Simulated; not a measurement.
# CaFe2P2 (ThCr2Si2 type): equation of state

An exercise on one series of results from a longer session: the logs are not shown, and one member is left open.

Program: an electronic-structure code. Level of theory: DFT PBE, scalar-relativistic, plane waves, PAW. These are calculated values, not measurements.

4 further runs of the same task are left out: 3 that didn't finish, 1 set aside as unsound or not needed. Runs told in other sessions of the task aren't counted.

### The system as given

The structure is tetragonal, space group I4/mmm (No. 139). The conventional cell has a = 3.827 Å, b = 3.827 Å, c = 9.915 Å, α = 90.00°, β = 90.00°, γ = 90.00°. Around Ca (site symmetry 4/mmm) lie 8 P at 3.04 Å and 8 Fe at 3.13 Å. Fe (site symmetry -4m2) is surrounded by 4 P at 2.20 Å. Around P (site symmetry 4mm) lie 4 Fe at 2.20 Å and 4 Ca at 3.04 Å.

Coordinates:

```cif
data_structure
_symmetry_space_group_name_H-M 'I4/mmm'
_symmetry_Int_Tables_number 139
_cell_length_a 3.8270
_cell_length_b 3.8270
_cell_length_c 9.9149
_cell_angle_alpha 90.000
_cell_angle_beta 90.000
_cell_angle_gamma 90.000
_cell_volume 145.21
loop_
_atom_site_label
_atom_site_type_symbol
_atom_site_symmetry_multiplicity
_atom_site_Wyckoff_symbol
_atom_site_fract_x
_atom_site_fract_y
_atom_site_fract_z
_atom_site_occupancy
Ca1 Ca 2 a 0.00000 0.00000 0.00000 1
Fe1 Fe 4 d 0.00000 0.50000 0.25000 1
P1 P 4 e 0.00000 0.00000 0.35932 1
```

This cell comes from an earlier session at PBE: 14.521 Å³/atom at -0.01 GPa, on a 10×10×10 mesh.

Volume factors to run: 0.980, 1.020, 0.960, 1.040, 1.070, 1.100, 0.945.

The first run:

The input, input.yaml:

```yaml
crystal:
  lattice:
    - [-1.9006632421, 1.9006632421, 4.9241592529]
    - [1.9006632421, -1.9006632421, 4.9241592529]
    - [1.9006632421, 1.9006632421, -4.9241592529]
  atoms:
    - { symbol: Ca, position: [0.0, 0.0, 0.0] }
    - { symbol: Fe, position: [0.75, 0.25, 0.5], spin: 0.05 }
    - { symbol: Fe, position: [0.25, 0.75, 0.5], spin: 0.05 }
    - { symbol: P, position: [0.3593204275, 0.3593204275, 0.0] }
    - { symbol: P, position: [0.6406795725, 0.6406795725, 0.0] }
basis:
  ecutwfc: 420
  ecutrho_ratio: 4
kpoints:
  mp_grid: { grid: [10, 10, 10] }
hamiltonian:
  xc: pbe
scf:
  occupations: { method: gaussian, width: 0.05 }
output:
  forces: true
  stress: true
  eigenvalues: true
  populations: true
magnetization:
  spin_polarized: true
relax:
  f_tol: 0.01
  max_steps: 40
  cell: { stress_tol: 0.1, fix: [volume] }
```

Launch:

```sh
$ dft run input.yaml --threads 4 --pin off --max-ram 7168MiB --backend cpu --events-out ev --progress --plain --runs-dir out
```

Among the steps run: Scaling the volume by 0.980; Scaling the volume by 1.020; Scaling the volume by 0.960; Scaling the volume by 1.040; Volume × 1.070; Volume × 1.100; At 0.945 of the relaxed volume.

One of the session's tables, all rows but one given; the rest of the session is left out.

It belongs to the step «The fit». 

| volume (Å³/atom) | energy (meV/atom) | pressure (GPa) |
| --- | --- | --- |
| 13.723 | 12.74 | 5.46 |
| 13.940 | 6.53 | 3.74 |
| 14.231 | 1.57 | 1.76 |
| 14.521 | 0.00 | -0.01 |
| 14.812 | 1.38 | -1.45 |
| 15.102 | ? | ? |
| 15.538 | 13.95 | -3.79 |
| 15.973 | 25.74 | -4.79 |

**Question.** Estimate the row for volume (Å³/atom) = 15.102.

Worked estimate for «energy (meV/atom)». A straight line through the neighbours (14.812, 1.38) and (15.538, 13.95) gives 1.38 + (13.95 − 1.38) × (15.102 − 14.812) / (15.538 − 14.812) = 6.40; a parabola fitted to 4 rows on both sides gives 5.25.

As computed: energy (meV/atom): 5.25; pressure (GPa): -2.70. In «energy (meV/atom)» the line misses by +1.15 and the parabola by 0.00.

Caveats from the session: Warnings in the runs' records: seeded moment not kept, stability check not made.

Time and hardware: 8 of the runs behind this (inputs of 5 atoms) took 40 to 84 s of wall time each (median 60 s), on 4 threads of AMD EPYC 7R43 (Zen 3). The hosts were shared, so the times are rough. The program was a development build.
